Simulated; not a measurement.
## AlPO4: 17O NMR of the central transition

Cell: an entry of the Crystallography Open Database (COD), ions relaxed with PBE at fixed cell.

```
CELL_PARAMETERS angstrom
4.94580 0.00000 0.00000
-2.47290 4.28319 0.00000
0.00000 0.00000 10.95260
ATOMIC_POSITIONS crystal
Al 0.46275 0.00000 0.33333
Al 0.00000 0.46275 0.66667
Al 0.53725 0.53725 0.00000
P 0.46269 0.00000 0.83333
P 0.00000 0.46269 0.16667
P 0.53731 0.53731 0.50000
O 0.41310 0.29852 0.39470
O 0.70148 0.11458 0.72803
O 0.88542 0.58690 0.06136
O 0.29852 0.41310 0.60530
O 0.11458 0.70148 0.27197
O 0.58690 0.88542 0.93864
O 0.41134 0.26410 0.88065
O 0.73590 0.14724 0.21398
O 0.85276 0.58866 0.54731
O 0.26410 0.41134 0.11935
O 0.14724 0.73590 0.78602
O 0.58866 0.85276 0.45269
```

Atoms are numbered from 1 in the order listed; like atoms form one site, named after its first atom.

All values are calculated (DFT, r2SCAN, plane waves and PAW, scalar-relativistic, 500 eV cutoff, Γ-centred 5×5×2 k-points, Fermi–Dirac smearing 0.02 eV), not measured.

17O has I = 5/2 and Q = -25.58 mb (Pyykkö 2018); at 21.1 T its Larmor frequency is ν₀ = 121.8 MHz. Only the quadrupole interaction is simulated: positions count from each site's isotropic chemical shift, and J coupling is left out, as are shift anisotropy and dipolar coupling, which fast spinning averages.

Question: Give C_Q, η, the quadrupolar product P_Q = |C_Q|(1 + η²/3)^½, the second-order isotropic shift and the breadth of the pattern (fast magic-angle spinning) for each O site.

Answer: 

| site | first shell | C_Q (MHz) | η | P_Q (MHz) | δ_QIS (ppm) | breadth (kHz) |
| --- | --- | --- | --- | --- | --- | --- |
| O7 | 1 P at 1.54 Å, 1 Al at 1.75 Å, angle 140° | -6.62 | 0.21 | 6.67 | -18.0 | 4.96 |
| O13 | 1 P at 1.54 Å, 1 Al at 1.76 Å, angle 139° | -6.59 | 0.15 | 6.61 | -17.7 | 4.80 |

δ_QIS = −(ν_Q²/30ν₀²)[I(I+1) − 3/4](1 + η²/3) × 10⁶ ppm with ν_Q = 3|C_Q|/[2I(2I−1)]; it falls as 1/B₀² in ppm, and the breadth as 1/B₀ in kHz.

At O7 and O13 V_zz points along the shorter of its two bonds, to P (within 9°) in each case.

The largest force is 0.5 eV/Å, so the atoms aren't at the calculated equilibrium and relaxing them would move these values.

The run behind this (18 atoms in its input) took 50 s on one thread of Arm Neoverse V1. Command: `dft run input.yaml --threads 1 --pin off --max-ram 2560MiB --backend cpu --events-out ev --progress --plain --runs-dir out`. The host was shared, and the program was a development build.
